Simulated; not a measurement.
A crystal relaxed with r2SCAN in a PAW code has space group R3m:H (No. 160) and a = 3.695 Å, c = 36.964 Å.

```json
{"atom": "B", "site": "3a", "x": "0.0000", "y": "0.0000", "z": "0.0039"}
{"atom": "B", "site": "3a", "x": "0.6667", "y": "0.3333", "z": "0.0773"}
{"atom": "Xx", "site": "3a", "x": "0.3333", "y": "0.6667", "z": "0.1617"}
{"atom": "Xx", "site": "3a", "x": "0.0000", "y": "0.0000", "z": "0.2543"}
{"atom": "As", "site": "3a", "x": "0.6667", "y": "0.3333", "z": "0.0214"}
{"atom": "As", "site": "3a", "x": "0.3333", "y": "0.6667", "z": "0.0951"}
{"atom": "As", "site": "3a", "x": "0.0000", "y": "0.0000", "z": "0.1886"}
{"atom": "As", "site": "3a", "x": "0.6667", "y": "0.3333", "z": "0.2810"}
```

The r2SCAN gap is indirect, 0.86 eV (Γ to T), below the direct gap of 0.87 eV at Γ. Least and direct gap differ so little that the kind isn't settled. HSE06 gives an indirect gap of 1.31 eV, from Γ to F; the least direct gap is 1.39 eV at Γ. The PBE gap is indirect, 0.61 eV (Γ to T), below the direct gap of 0.62 eV at Γ. Least and direct gap differ so little that the kind isn't settled. Meshes: r2SCAN 8×8×8, HSE06 4×4×4, PBE 8×8×8.

Question: Which element is Xx?
A. Al
B. Ga
C. Tl
D. In

Answer: A. Xx is Al: an ordered 8-atom cell of AlBAs2 on the zincblende lattice (R3m). B is surrounded by 4 As at 2.08–2.23 Å; B is surrounded by 4 As at 2.07–2.23 Å; Al is surrounded by 4 As at 2.35–2.46 Å; Al is surrounded by 4 As at 2.35–2.43 Å; As is surrounded by 4 B at 2.07–2.23 Å; As is surrounded by 3 B at 2.23 Å and 1 Al at 2.46 Å; As is surrounded by 4 Al at 2.35–2.43 Å; As is surrounded by 1 B at 2.08 Å and 3 Al at 2.35 Å.

Note: simulated data, non-magnetic, for a generated structure that need not be the stable one.

The runs are scalar-relativistic, without spin-orbit coupling.

Cost: 6 timed runs behind this (inputs of 8 atoms) took 32 s to 9.1 min of wall time each (median 3 min), on 4 threads of Intel Xeon at 2.5 GHz (Skylake/Cascade Lake). Of these: PBE band structure, 32 s; r2SCAN single point, 43 s; r2SCAN relaxation, 3 min; PBE relaxation, 3.1 min; HSE06 single point, 8.6 min. Launch command: `dft run input.yaml --threads 4 --pin off --max-ram 6451MiB --backend cpu --events-out ev --progress --plain --runs-dir out`. The times give a sense of scale, and aren't a controlled comparison. The hosts were shared with other jobs. The program was a development build.
